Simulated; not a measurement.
## Two states of TiClO

```
Ti Cl O
1.0
     3.89846    0.02923    0.04643
     0.02607    3.43434   -0.02571
     0.09836   -0.06109    8.48544
Ti Cl O
2 2 2
Cartesian
  3.9210 1.6356 1.0090
  2.1184 3.2776 7.4536
  3.8455 0.0223 2.5618
  1.7467 1.6706 6.0228
  3.8782 3.3591 8.0529
  1.9204 1.8754 0.4658
```

Level: r2SCAN, with U = 4.83 eV and J = 0.88 eV on Ti d (all-electron-ortho-atomic projectors); 500 eV; 5×5×2 (shifted by 0.5, 0, 0 steps) mesh; fermi-dirac occupations (width 0.0588 eV); the program, fixed geometry. The cell carries a charge of -1 e on a uniform background.

State A: Ti1 up, Ti2 down (collinear spin). State B: Ti1 down, Ti2 down (collinear spin).

Task: Compare the two self-consistent states.

Result: State A is lower by 1.2 meV an atom at zero smearing.

```tsv
state	free energy (meV/atom)	largest moment in a small sphere (μB)	net moment (μB/cell)	gap on mesh (eV)	pressure (GPa)	largest force (eV/Å)
A	0.0	1.25	0.99	0.47	n/a	6.39
B	1.2	1.24	3.00	0.45	n/a	6.34
```

Origin: a strained cell with displaced atoms, so it need not be a known compound. Caveats: an odd or shifted mesh can miss the band edges, so this level's true gap may be smaller; atoms or cell far from equilibrium; charged cell with a uniform background.

Of two timed runs behind this (inputs of 6 atoms), the shorter took 53 s of wall time and the longer 2 min, on one thread (processor not recorded). The program was a development build.
